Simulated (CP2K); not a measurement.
# PBE/SZV on CaI2: a test of settings, part 2 of 2

Which settings matter? One reference run, then one change at a time; some changes are unwise on purpose.

CP2K 2026.2. The steps go on from the part before.

**6. Change: REL_CUTOFF = 30**

run.inp reads:

```
&GLOBAL
 PROJECT run
 RUN_TYPE ENERGY_FORCE
 PRINT_LEVEL LOW
&END GLOBAL
&FORCE_EVAL
 METHOD QS
 STRESS_TENSOR ANALYTICAL
 &DFT
  BASIS_SET_FILE_NAME BASIS_MOLOPT
  POTENTIAL_FILE_NAME GTH_POTENTIALS
  &QS
   EXTRAPOLATION USE_GUESS
  &END QS
  &MGRID
   CUTOFF 500
   REL_CUTOFF 30
  &END MGRID
  &XC
   &XC_FUNCTIONAL PBE
   &END XC_FUNCTIONAL
  &END XC
  &KPOINTS
   SCHEME MONKHORST-PACK 5 5 3
   SYMMETRY F
   FULL_GRID F
  &END KPOINTS
  &SCF
   ADDED_MOS 9
   EPS_SCF 1e-6
   MAX_SCF 80
   &DIAGONALIZATION
   &END DIAGONALIZATION
   &MIXING
    METHOD BROYDEN_MIXING
    ALPHA 0.3
   &END MIXING
   &SMEAR
    METHOD FERMI_DIRAC
    ELECTRONIC_TEMPERATURE [K] 232
   &END SMEAR
   &PRINT
    &ITERATION_INFO
    &END ITERATION_INFO
   &END PRINT
  &END SCF
  &PRINT
   &BAND_STRUCTURE
    FILE_NAME bands.bs
    ADDED_MOS 6
    &KPOINT_SET
     UNITS B_VECTOR
     SPECIAL_POINT 0.00000000 0.00000000 0.00000000
     NPOINTS 0
    &END KPOINT_SET
    &KPOINT_SET
     UNITS B_VECTOR
     SPECIAL_POINT 0.50000000 0.00000000 0.00000000
     NPOINTS 0
    &END KPOINT_SET
    &KPOINT_SET
     UNITS B_VECTOR
     SPECIAL_POINT 0.33333333 0.33333333 0.00000000
     NPOINTS 0
    &END KPOINT_SET
    &KPOINT_SET
     UNITS B_VECTOR
     SPECIAL_POINT 0.00000000 0.00000000 0.50000000
     NPOINTS 0
    &END KPOINT_SET
    &KPOINT_SET
     UNITS B_VECTOR
     SPECIAL_POINT 0.50000000 0.00000000 0.50000000
     NPOINTS 0
    &END KPOINT_SET
    &KPOINT_SET
     UNITS B_VECTOR
     SPECIAL_POINT 0.33333333 0.33333333 0.50000000
     NPOINTS 0
    &END KPOINT_SET
    &KPOINT_SET
     UNITS B_VECTOR
     SPECIAL_POINT 0.00000000 0.50000000 0.00000000
     NPOINTS 0
    &END KPOINT_SET
   &END BAND_STRUCTURE
  &END PRINT
 &END DFT
 &SUBSYS
  &CELL
   A 4.46799604 0.00000000 0.00000000
   B -2.23399802 3.86939808 0.00000000
   C 0.00000000 0.00000000 6.97318251
  &END CELL
  &COORD
   SCALED
   Ca 0.00000000 -0.00000000 -0.00000000
   I 0.33333333 0.66666667 0.25409452
   I 0.66666667 0.33333333 0.74590548
  &END COORD
  &KIND Ca
   BASIS_SET SZV-MOLOPT-SR-GTH
   POTENTIAL GTH-PBE
  &END KIND
  &KIND I
   BASIS_SET SZV-MOLOPT-SR-GTH
   POTENTIAL GTH-PBE
  &END KIND
 &END SUBSYS
 &PRINT
  &STRESS_TENSOR
  &END STRESS_TENSOR
  &FORCES
  &END FORCES
 &END PRINT
&END FORCE_EVAL
```

Launch:

```sh
$ cp2k.psmp -i run.inp
```

What it wrote, shortened:

```text
[...]
 CP2K| version string:                                       CP2K version 2026.2
[...]
                             - Atoms:                                          3
[...]
                             - Spherical basis functions:                     13
[...]
 Number of electrons:                                                         24
[...]
     1 NoMix/Diag. 0.30E+00    0.2     1.82109035       -59.8896951437 -5.99E+01
[...]
    10 Broy./Diag. 0.30E+00    0.3     0.00000051       -59.6493244807  1.05E-05
  *** SCF run converged in    10 steps ***
[...]
  Overlap energy of the core charge distribution:               0.00000000000000
  Self energy of the core charge distribution:               -121.69858645116666
  Core Hamiltonian energy:                                     27.70657127568330
  Hartree energy:                                              44.22536351764805
  Exchange-correlation energy:                                 -9.88267282288807
  Electronic entropic energy:                                  -0.00000000000000
  Fermi energy:                                                 0.19768713371934
  Total energy:                                               -59.64932448072339
  Total energy (extrapolated to T->0):                        -59.64932448072339
[...]
 ENERGY| Total FORCE_EVAL ( QS ) energy [hartree]            -59.649313584805320
 FORCES| Atomic forces [hartree/bohr]
 FORCES|   Atom     x               y               z               |f|
 FORCES|      1 -1.32181368E-13  4.12919092E-08  2.71441043E-09   4.13810318E-08
 FORCES|      2  3.57202780E-07 -1.87247336E-07  5.73767767E-03   5.73767768E-03
 FORCES|      3 -3.57203608E-07  1.45952655E-07 -5.73768043E-03   5.73768045E-03
 FORCES| Sum    -9.60036764E-13 -2.77237098E-12 -4.90679051E-11
 FORCES| Total atomic force                                       4.91555391E-11
 STRESS| Analytical stress tensor [bar]
 STRESS|                        x                   y                   z
 STRESS|      x        9.28468454185E+04  -4.94831734214E+01  -7.84577468372E-01
 STRESS|      y       -4.94831734214E+01   9.27894636079E+04   3.15215165296E-01
 STRESS|      z       -7.84577468372E-01   3.15215165296E-01   2.97126374323E+04
 STRESS| 1/3 Trace                                             7.17829821529E+04
 STRESS| Determinant                                           2.55980508127E+14
[...]
```

Wall time 3.3 s (2 threads of Arm Neoverse V1, shared host); peak memory 0.34 GiB.

Against the reference run the gap moves by 0.00 eV and the energy by -1.0 meV/atom.

**7. Change: EPS_SCF = 1e-4**

run.inp, as its differences from that of step 6:

```diff
@@ -16,3 +16,3 @@
    CUTOFF 500
-   REL_CUTOFF 30
+   REL_CUTOFF 50
   &END MGRID
@@ -29,3 +29,3 @@
    ADDED_MOS 9
-   EPS_SCF 1e-6
+   EPS_SCF 1e-4
    MAX_SCF 80
```

Launch:

```sh
$ cp2k.psmp -i run.inp
```

What it wrote, shortened:

```text
[...]
 CP2K| version string:                                       CP2K version 2026.2
[...]
                             - Atoms:                                          3
[...]
                             - Spherical basis functions:                     13
[...]
 Number of electrons:                                                         24
[...]
     1 NoMix/Diag. 0.30E+00    0.2     1.82104556       -59.8896113722 -5.99E+01
[...]
     8 Broy./Diag. 0.30E+00    0.3     0.00002400       -59.6486972718 -6.06E-04
  *** SCF run converged in     8 steps ***
[...]
  Overlap energy of the core charge distribution:               0.00000000000000
  Self energy of the core charge distribution:               -121.69858645116666
  Core Hamiltonian energy:                                     27.70657302146633
  Hartree energy:                                              44.22585172155436
  Exchange-correlation energy:                                 -9.88253556362605
  Electronic entropic energy:                                  -0.00000000000000
  Fermi energy:                                                 0.19768602940292
  Total energy:                                               -59.64869727177202
  Total energy (extrapolated to T->0):                        -59.64869727177202
[...]
 ENERGY| Total FORCE_EVAL ( QS ) energy [hartree]            -59.649198332109520
 FORCES| Atomic forces [hartree/bohr]
 FORCES|   Atom     x               y               z               |f|
 FORCES|      1  3.49289058E-15  4.13026223E-08  2.72152816E-09   4.13921892E-08
 FORCES|      2  6.88549972E-10  1.87022288E-08  5.55346521E-03   5.55346521E-03
 FORCES|      3 -6.88552510E-10 -5.99852373E-08 -5.55346795E-03   5.55346795E-03
 FORCES| Sum     9.55037421E-16  1.96138616E-11 -1.50642910E-11
 FORCES| Total atomic force                                       2.47312845E-11
 STRESS| Analytical stress tensor [bar]
 STRESS|                        x                   y                   z
 STRESS|      x        9.26925362243E+04  -2.91386349266E-02   2.04785209447E-03
 STRESS|      y       -2.91386349266E-02   9.26922595904E+04  -1.38823511676E-01
 STRESS|      z        2.04785209447E-03  -1.38823511676E-01   2.89507964658E+04
 STRESS| 1/3 Trace                                             7.14451974268E+04
 STRESS| Determinant                                           2.48741787369E+14
[...]
```

Wall time 3.1 s (2 threads of Arm Neoverse V1, shared host); peak memory 0.34 GiB.

Against the reference run the gap moves by 0.00 eV and the energy by 0.0 meV/atom.

**8. Change: ALPHA = 1.5**

run.inp, as its differences from that of step 7:

```diff
@@ -29,3 +29,3 @@
    ADDED_MOS 9
-   EPS_SCF 1e-4
+   EPS_SCF 1e-6
    MAX_SCF 80
@@ -35,3 +35,3 @@
     METHOD BROYDEN_MIXING
-    ALPHA 0.3
+    ALPHA 1.5
    &END MIXING
```

Launch:

```sh
$ cp2k.psmp -i run.inp
```

What it wrote, shortened:

```text
[...]
 CP2K| version string:                                       CP2K version 2026.2
[...]
                             - Atoms:                                          3
[...]
                             - Spherical basis functions:                     13
[...]
 Number of electrons:                                                         24
[...]
     1 NoMix/Diag. 0.15E+01    0.2     1.82104556       -59.8896113722 -5.99E+01
[...]
     8 Broy./Diag. 0.15E+01    0.3     0.00000098       -59.6491990349 -5.38E-07
  *** SCF run converged in     8 steps ***
[...]
  Overlap energy of the core charge distribution:               0.00000000000000
  Self energy of the core charge distribution:               -121.69858645116666
  Core Hamiltonian energy:                                     27.70656067168289
  Hartree energy:                                              44.22538438844964
  Exchange-correlation energy:                                 -9.88255764390763
  Electronic entropic energy:                                  -0.00000000000000
  Fermi energy:                                                 0.19769500992267
  Total energy:                                               -59.64919903494177
  Total energy (extrapolated to T->0):                        -59.64919903494177
[...]
 ENERGY| Total FORCE_EVAL ( QS ) energy [hartree]            -59.649198332236985
 FORCES| Atomic forces [hartree/bohr]
 FORCES|   Atom     x               y               z               |f|
 FORCES|      1 -4.62122104E-15  4.13018022E-08  2.72030061E-09   4.13912902E-08
 FORCES|      2  6.88731853E-10  1.87012288E-08  5.55240765E-03   5.55240765E-03
 FORCES|      3 -6.88730711E-10 -5.99834152E-08 -5.55241039E-03   5.55241039E-03
 FORCES| Sum    -3.47946171E-15  1.96158208E-11 -1.50827536E-11
 FORCES| Total atomic force                                       2.47440881E-11
 STRESS| Analytical stress tensor [bar]
 STRESS|                        x                   y                   z
 STRESS|      x        9.26943532158E+04  -2.91389001154E-02   2.04780254184E-03
 STRESS|      y       -2.91389001154E-02   9.26940765821E+04  -1.38817522099E-01
 STRESS|      z        2.04780254184E-03  -1.38817522099E-01   2.89483136651E+04
 STRESS| 1/3 Trace                                             7.14455811543E+04
 STRESS| Determinant                                           2.48730206564E+14
[...]
```

It took 3 s on 2 threads of Arm Neoverse V1, shared host; peak memory 0.34 GiB.

Against the reference run the gap moves by 0.00 eV and the energy by 0.0 meV/atom.

**9. What moved**

This closing draws on all 2 parts.

| change | ends | gap (eV) | energy (meV/atom) | pressure (GPa) | time |
| --- | --- | --- | --- | --- | --- |
| none | converged | 3.36 | 0 | 7.1 | 3.5 s |
| KPOINTS = 2x2x2 | converged | +0.01 | -41.7 | -0.3 | 3.2 s |
| KPOINTS = 7x7x7 | converged | 0.00 | -0.2 | 0.0 | 5.6 s |
| CUTOFF = 1000 | converged | 0.00 | 0.0 | 0.0 | 7.6 s |
| REL_CUTOFF = 30 | converged | 0.00 | -1.0 | 0.0 | 3.3 s |
| EPS_SCF = 1e-4 | converged | 0.00 | 0.0 | 0.0 | 3.1 s |
| ALPHA = 1.5 | converged | 0.00 | 0.0 | 0.0 | 3 s |

The first row holds values, the others changes from it. Keys are the program's: temperature in eV (tblite) or K (CP2K), cutoffs in Ry, CUTOFP in Å. Among the numerical settings, KPOINTS = 2x2x2 moves the energy most (-41.7 meV/atom). The changed runs test settings; they are no properties of the crystal.
